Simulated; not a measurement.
# Zn$_{2}$GeO$_{4}$: input and output

The input, for the program (plane waves, PAW):

```yaml
crystal:
  lattice:
    - [5.322975, 0.0, 0.0]
    - [0.0, 9.381465, 0.0]
    - [0.0, 0.0, 2.98823]
  atoms:
    - { symbol: Zn, position: [0.0622, 0.3222, 0.5] }
    - { symbol: Zn, position: [0.9378, 0.6778, 0.5] }
    - { symbol: Zn, position: [0.5622, 0.1778, 0.5] }
    - { symbol: Zn, position: [0.4378, 0.8222, 0.5] }
    - { symbol: Ge, position: [0.0, 0.0, 0.0] }
    - { symbol: Ge, position: [0.5, 0.5, 0.0] }
    - { symbol: O, position: [0.2295, 0.0433, 0.5] }
    - { symbol: O, position: [0.7705, 0.9567, 0.5] }
    - { symbol: O, position: [0.7295, 0.4567, 0.5] }
    - { symbol: O, position: [0.2705, 0.5433, 0.5] }
    - { symbol: O, position: [0.3722, 0.3141, 0.0] }
    - { symbol: O, position: [0.6278, 0.6859, 0.0] }
    - { symbol: O, position: [0.8722, 0.1859, 0.0] }
    - { symbol: O, position: [0.1278, 0.8141, 0.0] }
  symmetry: { tolerance: 0.0003 }
kpoints:
  mp_grid: { grid: [5, 3, 9], shift: [0, 0, 0] }
  band_path:
    path:
      - [0.0, 0.0, 0.0]
      - [0.5, 0.0, 0.0]
      - [0.5, 0.5, 0.0]
      - [0.0, 0.5, 0.0]
      - [0.0, 0.0, 0.0]
      - [0.0, 0.0, 0.5]
      - [0.5, 0.0, 0.5]
      - [0.5, 0.5, 0.5]
      - [0.0, 0.5, 0.5]
      - [0.0, 0.0, 0.5]
      - [0.5, 0.0, 0.0]
    npoints: 6
magnetization:
  spin_polarized: false
scf:
  occupations: { method: fermi_dirac }
  lower_state_search: "off"
  max_iter: 200
hamiltonian:
  pseudopotentials: { kind: paw }
  xc: pbe
basis:
  ecutwfc: 420
  fft_grid_basis: typed
output:
  forces: true
  stress: true
  eigenvalues: true
  bader: true
  populations: true
  elf: true
  write_potential: true
  volumetric_format: npy
  dos:
    e_range: [-12, 8]
    de: 0.05
    projected: { site_lists: { Ge: [Ge], O: [O], Zn: [Zn] } }
checkpoint:
  read: saved_state
```

The run starts from an earlier solution of this cell. 

Excerpt of what it printed:

```
SCF iter   1: F=—  Δρ=7.98e-4  dr2=3.38e-4
SCF iter   2: F=—  Δρ=4.35e-4  dr2=9.59e-5
SCF iter   3: F=—  Δρ=1.74e-4  dr2=2.56e-5
SCF iter   4: F=—  Δρ=5.08e-5  dr2=2.47e-6
SCF iter   5: F=—  Δρ=2.57e-5  dr2=4.95e-7
SCF iter   6: F=-26405.3829 eV  Δρ=6.22e-6  dr2=6.25e-8
Free energy (F): -26405.3829 eV
Harris-Foulkes:  -26405.3829 eV  (|F-HF|=7.74e-8)
Internal energy: -26405.3824 eV  (E = F + TS)
E sigma→0 (E₀):  -26405.3827 eV
Entropy (-TS):   -0.0005 eV (-0.036 meV/atom)
Fermi energy:    9.0340 eV
--- Per-component energies (eV) ---
  E_band       = -36.8456
  E_kinetic    = 2141.4092
  E_local      = -13126.8238  (includes V_loc(G=0)·N_el)
  E_nonlocal   = 3718.4051
  E_hartree    = 5437.4342
  E_xc         = -1279.4309
  E_vxc        = -1077.8996  (∫ρ·V_xc dr)
  E_paw        = -12655.4828  (= ΣΔE_a)
  E_vpaw       = -2566.8209  (= ΣTr[D̂ρ^β])
  E_aug_tail   = 0.0188  (compensation charges beyond the density's cutoff)
  E_ewald      = -10640.9123
  E_smearing   = -0.0005  (= −TS)
--- Forces (eV/Å), atoms counted from 1 ---
  atom   1  Zn    -0.0672     0.0295     0.0000
  atom   2  Zn     0.0672    -0.0295     0.0000
  atom   3  Zn    -0.0672    -0.0295     0.0000
  atom   4  Zn     0.0672     0.0295     0.0000
  atom   5  Ge     0.0000     0.0000     0.0000
  atom   6  Ge     0.0000     0.0000     0.0000
  atom   7  O      0.6059     0.0182     0.0000
  atom   8  O     -0.6059    -0.0182     0.0000
  atom   9  O      0.6059    -0.0182     0.0000
  atom  10  O     -0.6059     0.0182     0.0000
  atom  11  O     -0.4029    -0.7744     0.0000
  atom  12  O      0.4029     0.7744     0.0000
  atom  13  O     -0.4029     0.7744     0.0000
  atom  14  O      0.4029    -0.7744     0.0000
--- Stress (GPa, compression-positive) ---
      -10.9296       0.0000       0.0000
        0.0000      -3.3366       0.0000
        0.0000       0.0000      -6.7024
  P = ⅓ Tr σ = -6.9895 GPa (-69.895 kbar)
--- Löwdin populations: 14 sites ---
  site symbol       q [e]
     0     Zn     10.5832
     1     Zn     10.5832
     2     Zn     10.5832
     3     Zn     10.5832
     4     Ge     12.6320
     5     Ge     12.6320
     6      O      6.8844
     7      O      6.8844
     8      O      6.8844
     9      O      6.8844
    10      O      6.9996
    11      O      6.9996
    12      O      6.9996
    13      O      6.9996
  spilling = 0.0070 (of n_electrons = 124.0000)
```

Origin: a known structure type with other elements, at an estimated volume, so it need not be a known compound.

Timing: the run behind this (14 atoms in its input) needed 2.3 min of wall time on one thread (processor not recorded). The program was a development build.
